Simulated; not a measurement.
Computed with DFT PBE, scalar-relativistic, plane waves, PAW. All cells share a 420 eV cutoff and Γ-centred k meshes spaced at most about 0.3 Å⁻¹ (about 0.25 or finer for metals, 2π included). No spin polarisation in the final relaxations.

All energies are static (0 K, no zero-point motion).

Two relaxed structures of Si2Sn:

A.

```xyz
6
Lattice="4.1472 0.0000 0.0000 -2.0736 3.5916 0.0000 0.0000 0.0000 10.1985" Properties=species:S:1:pos:R:3 pbc="T T T"
Si    0.0000    0.0000    3.9251
Si    0.0000    2.3944    0.3477
Si    0.0000    0.0000    6.2734
Si    2.0736    1.1972    9.8508
Sn    2.0736    1.1972    7.2200
Sn    0.0000    2.3944    2.9785
```

B.

```xyz
6
Lattice="3.6602 0.0000 0.0000 -1.8301 3.1698 0.0000 0.0000 0.0000 11.0048" Properties=species:S:1:pos:R:3 pbc="T T T"
Si    1.8301    1.0566    0.9685
Si    1.8301    1.0566    8.9167
Si    0.0000    2.1132    2.0881
Si    0.0000    2.1132   10.0363
Sn    1.8301    1.0566    4.1912
Sn    0.0000    2.1132    6.8136
```

**Question.** Which would you expect to be lower, and how large is the difference?

**Answer.** A is lower, by 140 meV/atom. A has Si and Sn ordered on diamond sites, space group P-3m1 (No. 164), 25.3 Å³/atom and no gap on its mesh; B has space group P-3m1 (No. 164), 21.3 Å³/atom and no gap. Counting Si atoms around Sn (those within 1.25 times the shortest such distance or 1.15 times the sum of covalent radii; the shortest distance is added where it is long for a bond), A has Sn 4 and B has Sn 4 from 3.0 Å. Even the lower one lies +0.16 eV/atom against the reference forms of the elements (uncorrected), so neither is stable at this level. Both come from invented guesses. A third cell relaxed alike, in P-3m1, lies 27 meV/atom below the lower of the two.

Weakly bound directions are ill-defined at this level, which has no dispersion term (P-3m1 at 21.3 Å³/atom), and this can change margins and order among such cells. The zero gap of P-3m1 at 25.3 Å³/atom may come from the functional, which often closes small gaps. Cells relaxed within their symmetry can be saddle points.

Timing: 3 of the runs behind this (PBE cell relaxation; inputs of 6 atoms) took 1.7 to 2.4 min of wall time each, on one thread of Arm Neoverse V1. Launch command: `dft run input.yaml --threads 1 --pin off --max-ram 2560MiB --backend cpu --events-out ev --progress --plain --runs-dir out`. The hosts were shared, so the times are rough. The program was a development build.
